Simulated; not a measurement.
# CuF2, rutile type: one geometry, two states

Aim: solve CuF2, rutile type (a known structure type filled with other elements, at an estimated volume) from each of its saved states, at one geometry and mesh, and see which is lowest and how they differ.

Computed, not measured: unnamed code, DFT, PBE, plane waves, PAW.

## 1. The system as given

It takes space group P4_2/mnm (No. 136, tetragonal). Conventional cell: a = 4.701 Å, b = 4.701 Å, c = 3.090 Å, α = 90.00°, β = 90.00°, γ = 90.00°. Cu (site symmetry mmm) has 6 F at 2.02 Å as nearest neighbours. F (site symmetry m2m) is surrounded by 3 Cu at 2.02 Å.

The coordinates stand in the input below.

The states: A, Cu1 down, Cu2 down (collinear spin); B, Cu1 up, Cu2 down (collinear spin). Each run reads its own saved solution as saved_state.

## 2. State A: the run

input.yaml

```yaml
crystal:
  lattice:
    - [4.70119294, 0.0, 0.0]
    - [0.0, 4.70119294, 0.0]
    - [0.0, 0.0, 3.09033706]
  atoms:
    - { symbol: Cu, position: [0.0, 0.0, 0.0], spin: 1.0 }
    - { symbol: Cu, position: [0.5, 0.5, 0.5], spin: -1.0 }
    - { symbol: F, position: [0.304, 0.304, 0.0] }
    - { symbol: F, position: [0.696, 0.696, 0.0] }
    - { symbol: F, position: [0.804, 0.196, 0.5] }
    - { symbol: F, position: [0.196, 0.804, 0.5] }
kpoints:
  mp_grid: { grid: [5, 5, 8], shift: [0, 0, 0] }
  band_path:
    path:
      - [0.0, 0.0, 0.0]
      - [0.0, 0.5, 0.0]
      - [0.5, 0.5, 0.0]
      - [0.0, 0.0, 0.0]
      - [0.0, 0.0, 0.5]
      - [0.0, 0.5, 0.5]
      - [0.5, 0.5, 0.5]
      - [0.0, 0.0, 0.5]
      - [0.0, 0.5, 0.0]
      - [0.0, 0.5, 0.5]
      - [0.5, 0.5, 0.0]
    npoints: 6
magnetization:
  spin_polarized: true
scf:
  occupations: { method: gaussian, width: 0.0587 }
  lower_state_search: "off"
  max_iter: 200
hamiltonian:
  pseudopotentials: { kind: paw }
  xc: pbe
basis:
  ecutwfc: 420
  fft_grid_basis: typed
output:
  forces: true
  stress: true
  eigenvalues: true
  bader: true
  populations: true
  elf: true
  write_potential: true
  volumetric_format: npy
  dos:
    e_range: [-12, 8]
    de: 0.05
    projected: { site_lists: { Cu: [Cu], F: [F] } }
checkpoint:
  read: saved_state
```

The program printed, shortened:

```text
Warning: checkpoint.read: basis.xc_grid differs: saved 1, current 2 (points along each axis for each point of the dense box; where the key is left out runs that use forces, runs that use the stress, dielectric runs by a finite field, finite-displacement phonons, runs of [...]
Warning: RAYON_NUM_THREADS=1 ignored (pool sized by the plan → 1); use --threads N
[...]
Pseudopotentials: kind: paw
Pseudopotential: Cu, paw, valence charge 19, recommended cutoff 420 eV (normal), Cu.paw
Pseudopotential: F, paw, valence charge 7, recommended cutoff 420 eV (normal), F.paw
Functional definition: PBE
[...]
Crystal: 6 atoms, lattice volume = 68.300 Å³
Basis set: ecut = 420 eV, 1315 PW (Γ), exchange–correlation on 64×64×48 points (8 copies of the dense FFT grid, shifted against one another)
Bands: 41, of which v1, the nominal top of the filled ones, is band 33 counted from 1 (32 counted from 0)
Symmetry: 8 space group operations
Space group: Cmmm (ITA 65), of the structure as read, at distance tolerance 4.1e-5 Å
Magnetic group: BNS 136.498 (UNI 1158), of the structure as read, at distance tolerance 4.1e-5 Å
k-points: 45 of 200
[...]
Starting moments: Σ|m| = 2 μB on 2 of 6 sites; this step starts from the density that it was given
[...]
SCF iter   1: F=—  HF=-16481.152433 eV  |F-HF|=—  |Δ(HF+E_count)|=         —  Δρ=1.75e-2 (↑1.75e-2 ↓8.91e-3)  dr2=1.61e-2  dr2_m=6.39e-2  M=-2.000 μB ∫|m|=2.094 μB  β_m=0.30  ethr=2.45e-5  ⟨swp⟩=2.0  Hψ=19253  notcnv=0
[...]
spin-set hold released at iteration 9 (site moments contracting): the magnetisation degrees of freedom join the quasi-Newton model from the next iteration; the mixer history was flushed
[...]
WARN: the starting moments were not kept: 1 of 2 ended reversed and 1 kept their direction, counting a site from 0.1 of the cell's largest site moment. The largest reversed, site 0 (counted from 0, in the order of the report's site_moments_mub), started with +1.0 μB and closes at -7.4e-1 [...]
Absolute magnetization: 2.0597 μB (∫|ρ↑−ρ↓|, with the PAW one-centre terms)
Spin contamination: 0.0017 ħ² per cell (⟨S²⟩ above its minimum at these occupations)
Per-site moments (μB) at R_I (Å): [(-0.736569746007313, 0.8337207482111127), (-0.73654840738116, 0.833720748211113), (-0.13134108812183498, 0.8337207482111127), (-0.13134108812183506, 0.833720748211113), (-0.13134239852375695, 0.833720748211113), (-0.13134239852375695, 0.833720748211113)]
Free energy (F): -16481.649986 eV
[...]
E sigma→0 (E₀):  -16481.647775 eV
Entropy (-TS):   -0.004422 eV (-0.737 meV/atom)
Fermi energy:    6.578707 eV
[...]
--- Forces (eV/Å), atoms counted from 1 ---
  atom   1  Cu     0.00000000     0.00000000     0.00000000
  atom   2  Cu     0.00000000    -0.00000000    -0.00000000
  atom   3  F     -0.00003259    -0.00003259     0.00000000
  atom   4  F      0.00003259     0.00003259    -0.00000000
  atom   5  F      0.00001988    -0.00001988     0.00000000
  atom   6  F     -0.00001988     0.00001988    -0.00000000
[...]
--- Stress (GPa, compression-positive) ---
        3.815104      -0.000002      -0.000000
       -0.000002       3.815104       0.000000
       -0.000000       0.000000       4.873612
  P = ⅓ Tr σ = 4.1679 GPa (41.679 kbar)
--- Band table (eV; the first three rows and the last of 90) ---
[...]
--- Löwdin populations: 6 sites ---
  site symbol       q [e]    m [muB]
     0     Cu     17.6723    -0.6916
     1     Cu     17.6723    -0.6915
     2      F      7.5987    -0.1510
     3      F      7.5987    -0.1510
     4      F      7.5987    -0.1510
     5      F      7.5987    -0.1510
  spilling = 0.003950 (of n_electrons = 66.000000)
--- Bader charges: 6 sites ---
  site symbol  charge [e]  shift [e]    m [muB]
     0     Cu      1.3449     0.0045    -0.7401
     1     Cu      1.3449     0.0045    -0.7401
     2      F     -0.6725     0.0023    -0.1300
     3      F     -0.6725     0.0023    -0.1300
     4      F     -0.6725     0.0023    -0.1300
     5      F     -0.6725     0.0023    -0.1300
  estimated error of the sums over rays = 1.2e-4 e
```

Run time: 48 s. Hardware: 1 thread of an x86-64 CPU, shared host; peak memory 0.55 GiB.

## 3. What state A looks like

States per cell by energy window, from dos.tsv and pdos.tsv (tetrahedra; eV from the Fermi level):

```
from    to  total    up  down  Cu d   F p
-8.0  -7.0   0.23  0.05  0.18  0.02  0.17
-7.0  -6.0   3.83  1.66  2.17  0.42  3.06
-6.0  -5.0   7.33  3.23  4.10  1.46  5.70
-5.0  -4.0   6.61  3.75  2.86  0.87  5.63
-4.0  -3.0   5.85  3.19  2.66  0.65  5.17
-3.0  -2.0   3.46  0.12  3.34  3.10  0.33
-2.0  -1.0  10.73  5.93  4.80  9.00  1.58
-1.0   0.0   3.78  1.90  1.88  2.73  0.95
 0.0   1.0   2.17  2.17  0.00  1.53  0.61
 1.0   2.0   0.00  0.00  0.00  0.00  0.00
 2.0   3.0   0.00  0.00  0.00  0.00  0.00
 3.0   4.0   0.09  0.04  0.05  0.00  0.01
 4.0   5.0   0.29  0.13  0.16  0.00  0.03
```

Gathered by element (positive charge: electrons given up): Löwdin charges also hold the electrons that the projection spills.

```
element  atoms  Bader charge (e)  Bader volume (Å³)  Löwdin charge (e)  Bader moment, size (μB)
     Cu      2             +1.34                9.1              +1.33                     0.74
      F      4             -0.67               12.5              -0.60                     0.13
```

Löwdin charges rest on a small set of atomic orbitals that misses 0.4 % of the electrons, so they need not add up to the cell's charge and can differ from Bader's even in sign.

The main site moments: Cu1 down, Cu2 down.

## 4. Run from state B

Edit input.yaml of step 2 so:

```diff
@@ -14,16 +14,2 @@
   mp_grid: { grid: [5, 5, 8], shift: [0, 0, 0] }
-  band_path:
-    path:
-      - [0.0, 0.0, 0.0]
-      - [0.0, 0.5, 0.0]
-      - [0.5, 0.5, 0.0]
-      - [0.0, 0.0, 0.0]
-      - [0.0, 0.0, 0.5]
-      - [0.0, 0.5, 0.5]
-      - [0.5, 0.5, 0.5]
-      - [0.0, 0.0, 0.5]
-      - [0.0, 0.5, 0.0]
-      - [0.0, 0.5, 0.5]
-      - [0.5, 0.5, 0.0]
-    npoints: 6
 magnetization:
```

The program printed, shortened:

```text
Warning: checkpoint.read: basis.xc_grid differs: saved 1, current 2 (points along each axis for each point of the dense box; where the key is left out runs that use forces, runs that use the stress, dielectric runs by a finite field, finite-displacement phonons, runs of [...]
Warning: RAYON_NUM_THREADS=1 ignored (pool sized by the plan → 1); use --threads N
[...]
[... 4 set-up lines as earlier in the session ...]
[...]
Crystal: 6 atoms, lattice volume = 68.300 Å³
Basis set: ecut = 420 eV, 1315 PW (Γ), exchange–correlation on 64×64×48 points (8 copies of the dense FFT grid, shifted against one another)
Bands: 41, of which v1, the nominal top of the filled ones, is band 33 counted from 1 (32 counted from 0)
[... 2 set-up lines as earlier in the session ...]
[...]
  atom   4  F      0.03279283     0.03279283    -0.00000000
  atom   5  F     -0.03281393     0.03281393     0.00000000
  atom   6  F      0.03281393    -0.03281393    -0.00000000
[...]
--- Stress (GPa, compression-positive) ---
        3.496923       0.000266      -0.000000
        0.000266       3.496923      -0.000000
       -0.000000      -0.000000       5.122430
  P = ⅓ Tr σ = 4.0388 GPa (40.388 kbar)
--- Band table (eV; the first three rows and the last of 90) ---
[...]
--- Löwdin populations: 6 sites ---
  site symbol       q [e]    m [muB]
     0     Cu     17.6869     0.4809
     1     Cu     17.6869    -0.4810
     2      F      7.5925    -0.0523
     3      F      7.5925    -0.0523
     4      F      7.5925     0.0522
     5      F      7.5925     0.0522
  spilling = 0.003879 (of n_electrons = 66.000000)
--- Bader charges: 6 sites ---
  site symbol  charge [e]  shift [e]    m [muB]
     0     Cu      1.3334     0.0046     0.5066
     1     Cu      1.3334     0.0046    -0.5067
     2      F     -0.6667     0.0023    -0.0461
     3      F     -0.6667     0.0023    -0.0461
     4      F     -0.6667     0.0023     0.0461
     5      F     -0.6667     0.0023     0.0461
  estimated error of the sums over rays = 1.2e-4 e
```

Run time: 66 s. Hardware: 1 thread of an x86-64 CPU, shared host; peak memory 0.51 GiB.

## 5. What state B looks like

States per cell by energy window, from dos.tsv and pdos.tsv (tetrahedra; eV from the Fermi level):

```
from    to  total    up  down   Cu d   F p
-8.0  -7.0   0.20  0.10  0.10   0.02  0.16
-7.0  -6.0   3.77  1.88  1.88   0.39  3.02
-6.0  -5.0   7.66  3.83  3.83   1.51  5.98
-5.0  -4.0   6.19  3.10  3.10   0.74  5.35
-4.0  -3.0   6.07  3.03  3.03   0.64  5.40
-3.0  -2.0   0.37  0.19  0.19   0.25  0.12
-2.0  -1.0  13.76  6.88  6.88  12.00  1.59
-1.0   0.0   3.91  1.95  1.95   2.83  0.97
 0.0   1.0   2.08  1.04  1.04   1.43  0.63
 1.0   2.0   0.00  0.00  0.00   0.00  0.00
 2.0   3.0   0.00  0.00  0.00   0.00  0.00
 3.0   4.0   0.08  0.04  0.04   0.00  0.01
 4.0   5.0   0.29  0.14  0.14   0.00  0.03
```

By element, from the tables in the log (a charge is positive for electrons lost): Löwdin charges also hold the electrons that the projection spills.

```
element  atoms  Bader charge (e)  Bader volume (Å³)  Löwdin charge (e)  Bader moment, size (μB)
     Cu      2             +1.33                9.1              +1.31                     0.51
      F      4             -0.67               12.5              -0.59                     0.05
```

The Löwdin projection spills 0.4 % of the electrons and depends on the orbitals chosen; where it disagrees with Bader's partition, neither is an observable.

The main site moments: Cu1 up, Cu2 down.

## 6. Comparison

```
state  free energy (meV/atom)  largest site moment (μB)  size of the net moment (μB/cell)    gap (eV)  pressure (GPa)  largest force (eV/Å)  SCF cycles
    A                     0.0                      0.74                              2.00  half-metal             4.2                  0.00          19
    B                    30.7                      0.50                              0.00       metal             4.0                  0.05          58
```

**Reading.** State A lies lowest, 30.7 meV per atom under state B. They differ in kind: A is a half-metal, B is a metal. Every run converged, so convergence alone does not show that a state is the lowest.

Keep in mind: a 3d oxide or halide that comes out metallic without a U or exact exchange, which may be an insulator in nature.
